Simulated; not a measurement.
input.yaml

```yaml
crystal:
  lattice:
    - [-3.3992102571, 3.4030298406, 1.3339155879]
    - [3.4030298406, -3.3992102571, 1.3339155879]
    - [1.8600012237, 1.8600012237, -1.3269200137]
  atoms:
    - { symbol: Nb, position: [0.0001219694, 0.9998780306, 1.0] }
    - { symbol: Nb, position: [0.7498780306, 0.2501219694, 0.5] }
hamiltonian:
  xc: r2scan
  pseudopotentials:
    kind: paw
    paw:
      Nb: "pseudopotentials/Nb.paw"
basis:
  ecutwfc: 500
  fft_grid_basis: typed
kpoints:
  mp_grid: { grid: [15, 15, 13], shift: [0, 0, 0] }
magnetization:
  spin_polarized: false
scf:
  occupations: { method: fermi_dirac, width: 0.1 }
  lower_state_search: "off"
output:
  stress: true
```

and its output:

```
Engine: dft, x86_64-unknown-linux-gnu
Pseudopotentials: kind: paw
Pseudopotential: Nb, paw, valence charge 13, recommended cutoff 500 eV (meta_gga) 
Functional definition: r2SCAN
  parameter k0 = 0.174
  parameter k1 = 0.065
  parameter a1 = 4.9479
  exchange = r2scan_x(k0 = k0, k1 = k1, a1 = a1)
  correlation = r2scan_c
Crystal: 2 atoms, lattice volume = 33.788 Å³
Basis set: ecut = 500 eV, 853 PW (Γ), exchange–correlation on 160×160×96 points (64 copies of the dense FFT grid, shifted against one another)
Bands: 17, of which v1, the nominal top of the filled ones, is band 13 counted from 1 (12 counted from 0)
Symmetry: 4 space group operations
Space group: C2/c (ITA 15), of the structure as read, at distance tolerance 3.2e-5 Å
k-points: 784 of 2925
Non-local potential: Nb, projectors of the file, l = 0: 3, l = 1: 2, l = 2: 2, l = 3: 1
PAW form: soft (Blöchl's): semilocal exchange-correlation on the pseudo side does not see the compensation charge
PAW frozen core: Nb, regenerated for the run's functional (the file was generated under x = pbe(κ = 0.804, μ = 0.2195149727645171), c = pbe(β = 0.06672455060314922))
PAW one-centre angular grid: Nb, 590 points (default); XC on 160 Gauss nodes
Initial density: superposition of atomic densities (neutral atoms: chi_scale 0, normalization atom), corrected by the library's trained network
Initial wavefunctions: pseudopotential atomic-orbital guess
Functional: x = r2scan, c = r2scan; τ floored in thin density (d = 2e-4 eV/Å³)
SCF iter   1: F=-9126.860426 eV  HF=-9126.857957 eV  |F-HF|=2.47e-3  |Δ(HF+E_count)|=         —  Δρ=1.00e-2  dr2=1.88e-2  dr2_τ=2.79e-2  ethr=1.77e-3  ⟨swp⟩=5.1  Hψ=66306  notcnv=0
SCF iter   2: F=-9126.864738 eV  HF=-9126.865538 eV  |F-HF|=7.99e-4  |Δ(HF+E_count)|=   7.58e-3  Δρ=5.73e-3  dr2=5.53e-3  dr2_τ=3.63e-4  ethr=7.22e-5  ⟨swp⟩=2.1  Hψ=30961  notcnv=0
SCF iter   3: F=-9126.866075 eV  HF=-9126.866052 eV  |F-HF|=2.34e-5  |Δ(HF+E_count)|=   5.14e-4  Δρ=4.17e-4  dr2=3.62e-5  dr2_τ=2.97e-6  ethr=2.13e-5  ⟨swp⟩=2.0  Hψ=24876  notcnv=0
SCF iter   4: F=-9126.866074 eV  HF=-9126.866086 eV  |F-HF|=1.11e-5  |Δ(HF+E_count)|=   3.38e-5  Δρ=1.34e-4  dr2=1.40e-5  dr2_τ=7.89e-7  ethr=1.39e-7  ⟨swp⟩=2.0  Hψ=23701  notcnv=0
SCF iter   5: F=-9126.866075 eV  HF=-9126.866085 eV  |F-HF|=1.02e-5  |Δ(HF+E_count)|=   3.37e-7  Δρ=9.28e-5  dr2=1.19e-5  dr2_τ=2.52e-7  ethr=5.40e-8  ⟨swp⟩=2.2  Hψ=21114  notcnv=0
SCF iter   6: F=-9126.866082 eV  HF=-9126.866083 eV  |F-HF|=5.31e-7  |Δ(HF+E_count)|=   2.55e-6  Δρ=3.16e-5  dr2=7.81e-7  dr2_τ=1.03e-8  ethr=4.59e-8  ⟨swp⟩=2.0  Hψ=17261  notcnv=0
SCF iter   7: F=-9126.866083 eV  HF=-9126.866083 eV  |F-HF|=1.63e-8  |Δ(HF+E_count)|=   5.81e-8  Δρ=5.95e-6  dr2=2.59e-8  dr2_τ=5.93e-10  ethr=3.85e-10  ⟨swp⟩=3.0  Hψ=50817  notcnv=0
SCF 1 converged in 7 iterations: F = -9126.866083 eV  dr2 = 2.59e-8
SCF converged after 7 iterations
Free energy (F): -9126.866083 eV
Harris-Foulkes:  -9126.866083 eV  (|F-HF|=1.63e-8)
Internal energy: -9126.801987 eV  (E = F + TS)
E sigma→0 (E₀):  -9126.834035 eV
Entropy (-TS):   -0.064095 eV (-32.048 meV/atom)
Fermi energy:    19.339251 eV
--- Per-component energies (eV) ---
  E_band       = -120.869370
  E_kinetic    = 795.206281
  E_local      = -1316.503421  (includes V_loc(G=0)·N_el)
  E_nonlocal   = 240.209508
  E_hartree    = 412.349792
  E_xc         = -341.577110
  E_vxc        = -476.920862  (∫ρ·V_xc dr)
  E_paw        = -6181.224040  (= ΣΔE_a)
  E_vpaw       = -217.618227  (= ΣTr[D̂ρ^β])
  E_aug_tail   = 0.000009  (compensation charges beyond the density's cutoff)
  E_vtau       = 30.057098  (kinetic-family band-sum trace: ∫τ·v_τ [+ j·A + Jᵃ·Aᵃ] dr)
  E_ewald      = -2734.878145
  E_core_change = -0.384861  (= ΣΔE_core)
  E_smearing   = -0.064095  (= −TS)
  E_closure    = 0.000000  (closes the sum)
  Σ components = -9126.866083   (vs F -9126.866083, Δ=0.00e0)
--- Stress (GPa, compression-positive) ---
       16.248641       0.292213      -0.116598
        0.292213      16.248641      -0.116598
       -0.116598      -0.116598      17.388504
  P = ⅓ Tr σ = 16.6286 GPa (166.286 kbar)
```

Launched by

```sh
dft run input.yaml --threads 1 --pin off --max-ram 3584MiB --backend cpu --events-out ev --progress --plain --runs-dir out
```

On 1 thread of Intel(R) Xeon(R) Platinum 8259CL CPU @ 2.50GHz (Skylake/Cascade Lake) (shared host) this took about 81 s of wall time and 81 s of CPU time.
